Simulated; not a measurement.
Bi: pressure and energy above lowest point against volume per atom

Results calculated with a development build, not measured. Equation of state of a cubic crystal from periodic Kohn-Sham density functional theory without spin; pressure corrected for the finite basis.

Cell of the first row (space group Pm-3m, No. 221):
```
CELL_PARAMETERS angstrom
3.20990 0.00000 0.00000
0.00000 3.20990 0.00000
0.00000 0.00000 3.20990
ATOMIC_POSITIONS crystal
Bi 0.00000 0.00000 0.00000
```

Settings of every row: formula Bi; structure type simple cubic; functional PBE; spin treatment none; k mesh 17x17x17; occupation method fermi-dirac; occupation width 0.061225619 eV; wave cutoff 500 eV; datasets hand-made PAW; density cutoff ratio 4.

Limits: a cubic model structure, not a phase known at ambient conditions; modest k-mesh, values are not fully converged in k; no spin-orbit coupling with 6p elements; the SCF threshold is loose for a stress in some rows.

```
row  volume per atom (Å³)  pressure (GPa)  energy above lowest point (meV/atom)
  1                33.072           3.356                                  21.1
  2                33.776           2.121                                  9.13
  3                 34.48           1.019                                  2.28
  4                35.183           0.037                                     0
  5                35.887           -0.84                                   1.8
  6                36.591               ?                                     ?
  7                37.294           -2.32                                 15.92
```

Question: what pressure and energy above lowest point should row 6 give?

Worked fit of pressure. Take u = (V_r/V)^(2/3) − 1 with V_r = 34.831 Å³ an atom, which is twice the finite (Eulerian) strain; such expansions in the strain, on which the Birch-Murnaghan equation of state is built, carry the rest volume and the bulk modulus. The shown rows have u = 0.03515, 0.02072, 0.00678, -0.00668, -0.01971, -0.04453. Least squares give pressure = 0.5145 + 72.931 × u + 217.64 × u² + 209 × u³ GPa; a parabola predicts inner rows, each left out in turn, worse (root mean square 0.0041 against 8.3e-05 GPa). All shown rows lie on it to the printed digit. The pressure vanishes at u = -0.0072, or V = 35.21 Å³ an atom, and there the bulk modulus at fixed shape and fractions is B = −V dP/dV = (2/3)(1 + u) dP/du = 46.2 GPa. The withheld row has u = -0.03233, so the fit gives 0.5145 + 72.931 × (-0.03233) + 217.64 × (-0.03233)² + 209 × (-0.03233)³ = -1.623 GPa.

The calculation gave -1.622 GPa. The fit lies 0.001 GPa (0.018 % of the column's range) below it, one unit of the last digit.

Worked fit of energy above lowest point. Take u = (V_r/V)^(2/3) − 1 with V_r = 34.831 Å³ an atom, which is twice the finite (Eulerian) strain; such expansions in the strain, on which the Birch-Murnaghan equation of state is built, carry the rest volume and the bulk modulus. The shown rows have u = 0.03515, 0.02072, 0.00678, -0.00668, -0.01971, -0.04453. Least squares give energy above lowest point = 0.604 + 167.89 × u + 11672.5 × u² + 3999 × u³ meV/atom; a parabola predicts inner rows, each left out in turn, worse (root mean square 0.079 against 0.0028 meV/atom). All shown rows lie on it to the printed digit. Its lowest point lies at u = -0.0072, or V = 35.21 Å³ an atom, and the curvature there gives the bulk modulus at fixed shape and fractions, B = (4/9)(1 + u)² E″(u)/V = 46.2 GPa. The withheld row has u = -0.03233, so the fit gives 0.604 + 167.89 × (-0.03233) + 11672.5 × (-0.03233)² + 3999 × (-0.03233)³ = 7.24 meV/atom.

The calculation gave 7.24 meV/atom. The fit meets it to the printed digit.
